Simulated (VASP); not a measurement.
# P₂: dipole of a molecule

P₂, molecule in box, 2 atoms in the cell. LDA; PAW potentials P (LDA set).

Vacuum between images (Å): 15; Starting geometry: molecule relaxed first with the same functional.

## Input

INCAR:
```
SYSTEM = P
PREC = Accurate
ENCUT = 460
EDIFF = 1E-6
ISMEAR = 0
SIGMA = 0.01
LREAL = .False.
LASPH = .True.
ALGO = Normal
NELM = 120
LWAVE = .False.
LCHARG = .False.
GGA = CA
ISYM = 0
IDIPOL = 4
DIPOL = 0.5 0.5 0.5
LDIPOL = .True.
LVHAR = .True.
```

KPOINTS:
```
Automatic mesh
0
Gamma
  1 1 1
  0 0 0
```

POSCAR:
```
P
1.0
   16.8900000000      0.0000000000      0.0000000000
    0.0000000000     16.8900000000      0.0000000000
    0.0000000000      0.0000000000     16.8900000000
P
2
Direct
    0.5000000001      0.5000000003      0.4441762653
    0.4999999999      0.4999999997      0.5558237347
```

Commands:
```
cat potpaw_LDA.64/P/POTCAR > POTCAR
mpirun -np 4 vasp_gam > vasp.out
```

## Result

- Dipole moment (D): 0.00
- HOMO under the vacuum level (eV): 7.24
- HOMO-LUMO gap (eV): 3.71

VASP 6.6.1 took 34 s on 4 cores (Intel Xeon 6975P-C (Granite Rapids)), a shared host.
